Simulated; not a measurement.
Level of theory: DFT PBE, scalar-relativistic, plane waves, PAW, and for the lanthanide a 4f-in-core norm-conserving potential. All cells share a 660 eV cutoff and Γ-centred k meshes spaced at most about 0.3 Å⁻¹ (about 0.25 or finer for metals, 2π included). No spin polarisation.

Temperature and zero-point effects are left out.

Problem. Order these relaxed structures of PrMo₂ by energy, lowest first, with the energy over the lowest of them.
A.

Space group P4/mmm (No. 123). a = 3.019 Å, b = 3.019 Å, c = 7.330 Å, α = 90.00°, β = 90.00°, γ = 90.00°
| atom | site | symmetry | x | y | z |
| --- | --- | --- | --- | --- | --- |
| Pr | 1a | 4/mmm | 0.0000 | 0.0000 | 0.0000 |
| Mo | 2h | 4mm | 0.5000 | 0.5000 | 0.6486 |

B.

Space group I4/mmm (No. 139). a = 3.298 Å, b = 3.298 Å, c = 11.515 Å, α = 90.00°, β = 90.00°, γ = 90.00°
| atom | site | symmetry | x | y | z |
| --- | --- | --- | --- | --- | --- |
| Pr | 2a | 4/mmm | 0.0000 | 0.0000 | 0.0000 |
| Mo | 4e | 4mm | 0.0000 | 0.0000 | 0.3045 |

C.

Space group P6/mmm (No. 191). a = 4.126 Å, b = 4.126 Å, c = 4.971 Å, α = 90.00°, β = 90.00°, γ = 120.00°
| atom | site | symmetry | x | y | z |
| --- | --- | --- | --- | --- | --- |
| Pr | 1b | 6/mmm | 0.0000 | 0.0000 | 0.5000 |
| Mo | 2c | -6m2 | 0.6667 | 0.3333 | 0.0000 |

Solution. B (0 meV/atom), C (149 meV/atom), A (699 meV/atom). Forms: B MoSi2 (C11b) type, I4/mmm; C AlB2 type, P6/mmm; A P4/mmm. Counting all near atoms (those within 1.25 times the shortest distance at each site; a plus sign parts nearer from farther groups): B has Pr 14, Mo 4+8; C has Pr 12+6, Mo 3; A has Pr 4+8, Mo 1. All come from invented guesses. Shaken at random and relaxed again, C came back. Even the lowest of the cells shown lies +0.38 eV/atom against the elements.

Cells without such a test can be saddle points. Some types were kept out of the candidates beforehand, so the set may lack a known form.

The lanthanide is trivalent by construction, without f bands, f moments or other valences. The reference runs of the other elements, and any phases without the lanthanide, used 420 eV, which shifts energies against them by under 10 meV/atom. The lanthanide's reference is the lowest of its hcp, dhcp and fcc cells.
